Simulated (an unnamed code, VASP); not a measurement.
Two plane-wave programs on GaN

```
CELL_PARAMETERS angstrom
3.32858 0.00000 0.00000
-1.66429 2.88263 0.00000
0.00000 0.00000 4.85615
ATOMIC_POSITIONS crystal
Ga 0.33333 0.66667 0.75011
Ga 0.66667 0.33333 0.24989
N 0.33333 0.66667 0.24992
N 0.66667 0.33333 0.75008
```

Alike in both runs: functional PBE; k mesh 6 × 6 × 4; occupations gaussian, width 0.1 eV; no spin polarisation.

The unnamed code relaxed the structure, and its values are those at the end. VASP's run is a single point on that final structure, the one shown.

|  | VASP | unnamed code |
| --- | --- | --- |
| version | VASP 6.6.1 | unnamed code |
| potentials or method | VASP PAW PBE potentials, release 64 (Ga_d, N) | scalar-relativistic, plane waves, PAW |
| plane-wave cutoff (eV) | 520 | 420 |
| valence electrons in the cell | 36 | 36 |

|  | VASP | unnamed code | unnamed code less VASP |
| --- | --- | --- | --- |
| gap on the k mesh at the Fermi level (eV) | 1.16 | 1.16 | -0.003 |
| least direct gap on the mesh (eV) | 1.16 | 1.16 | -0.003 |
| pressure (GPa) | 0.1 | 0.0 | -0.04 |

PBE gaps usually lie below the measured ones, often by a third to a half.

Time and hardware:

- unnamed code: 17 s of wall time on 1 thread of an AMD EPYC 7R43 (Zen 3), started by `dft run input.yaml --threads 1 --pin off --max-ram 2048MiB --backend cpu --events-out ev --progress --plain --runs-dir out`.

Each time is that of a single run on a shared host, so it is rough. The unnamed code's time covers its whole relaxation, of 7 steps. The unnamed code was a development build.
